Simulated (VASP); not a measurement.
Input of a VASP 6.6.1 run:

The input POSCAR:

```
TaS
1.0
    3.0872900000      0.0000000000      0.0000000000
    0.0000000000      3.0872900000      0.0000000000
    0.0000000000      0.0000000000      3.0872900000
Ta S
1 1
Direct
    0.0000000000      0.0000000000      0.0000000000
    0.5000000000      0.5000000000      0.5000000000
```

Contents of INCAR.step1:

```
PREC = Accurate
ENCUT = 400
EDIFF = 1E-8
ISMEAR = 0
SIGMA = 0.05
LREAL = F
LASPH = T
NELM = 80
ALGO = Normal
LWAVE = T
LCHARG = F
GGA = PE
```

File INCAR.step2:

```
PREC = Accurate
ENCUT = 400
EDIFF = 1E-8
ISMEAR = 0
SIGMA = 0.05
LREAL = F
LASPH = T
NELM = 1
ALGO = EIGENVAL
LWAVE = F
LCHARG = F
GGA = PE
LHFCALC = T
AEXX = 1.0
ALDAC = 0.0
AGGAC = 0.0
ISTART = 1
PRECFOCK = Fast
```

Contents of INCAR.step3:

```
PREC = Accurate
ENCUT = 400
EDIFF = 1E-8
ISMEAR = 0
SIGMA = 0.05
LREAL = F
LASPH = T
NELM = 1
ALGO = Exact
LWAVE = T
LCHARG = F
GGA = PE
NBANDS = 554
LOPTICS = T
ISTART = 1
```

Contents of INCAR.step4:

```
PREC = Accurate
ENCUT = 400
EDIFF = 1E-8
ISMEAR = 0
SIGMA = 0.05
LREAL = F
LASPH = T
NELM = 80
ALGO = ACFDT
LWAVE = F
LCHARG = F
GGA = PE
NBANDS = 554
ENCUTGW = 250
NOMEGA = 12
ISTART = 1
PRECFOCK = Fast
```

Contents of KPOINTS:

```
Automatic mesh
0
Gamma
  4 4 4
```

Potentials or basis: VASP PAW PBE potentials, release 64 (Ta_sv_GW, S_GW).

Command:

```sh
$ cat potpaw_PBE.64/Ta_sv_GW/POTCAR potpaw_PBE.64/S_GW/POTCAR > POTCAR
$ cp INCAR.step1 INCAR
$ mpirun -np 1 vasp_std > vasp.out
$ cp INCAR.step2 INCAR
$ mpirun -np 1 vasp_std > vasp.out
$ cp INCAR.step3 INCAR
$ mpirun -np 1 vasp_std > vasp.out
$ cp INCAR.step4 INCAR
$ mpirun -np 1 vasp_std > vasp.out
```

Task: Estimate the RPA correlation energy.

Result: -15.956 eV/atom.

Task: Estimate the RPA total energy per cell.

Result: -63.556 eV.

Task: Predict the band gap on the k mesh, mean-field level.

Result: None (metal or under the smearing width).

Caveat: the k mesh is coarse (spacing up to 0.51 Å⁻¹), so the values aren't converged; the ground state has no gap, which makes the many-body step unreliable. The run has no spin-orbit coupling, so splittings on Ta are missing.

Cost: the VASP run behind this (2 atoms in its input) needed 18 min on one MPI rank of Intel Xeon Platinum 8488C (Sapphire Rapids). The host was shared with other jobs.
